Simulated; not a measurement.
# What DFT gives for NiP

```
Ni P
1.0
     0.00000    2.58804    2.58804
     2.58804    0.00000    2.58804
     2.58804    2.58804    0.00000
Ni P
1 1
Direct
  0.00000 0.00000 0.00000
  0.25000 0.25000 0.25000
```

Level: PBE, with U_eff = 2.49 eV on Ni d (all-electron-ortho-atomic projectors), collinear spin; 420 eV; 8×8×8 Γ-centred mesh; fermi-dirac occupations (width 0.1 eV); the program, fixed geometry.

The state carries no moments; the state need not be the lowest.

(1) Is the cell too large or too small?

(2) Which element gives electrons and which takes them?

(3) What happens at the Fermi level?

Origin: a known structure type with other elements, at an estimated volume, so it need not be a known compound.

It took 33 s on 1 thread of AMD EPYC 7R43 64-Core Processor (Zen 3), on a shared host, peak memory 0.44 GiB, starting from a saved density. The time holds forces, stress, Bader, DOS, bands, ELF.

## Answers

(1) The pressure is -8.0 GPa (compression positive), so with the atoms held at these fractions the cell would first shrink.

(2) Bader charges in e: Ni +0.13, P -0.13. In the mean Ni gives up most and P takes most.

(3) It is a metal, with about 1.7 states/eV a cell as the mean within 0.25 eV of the Fermi level, mostly P p (50 %) and Ni d (41 %).
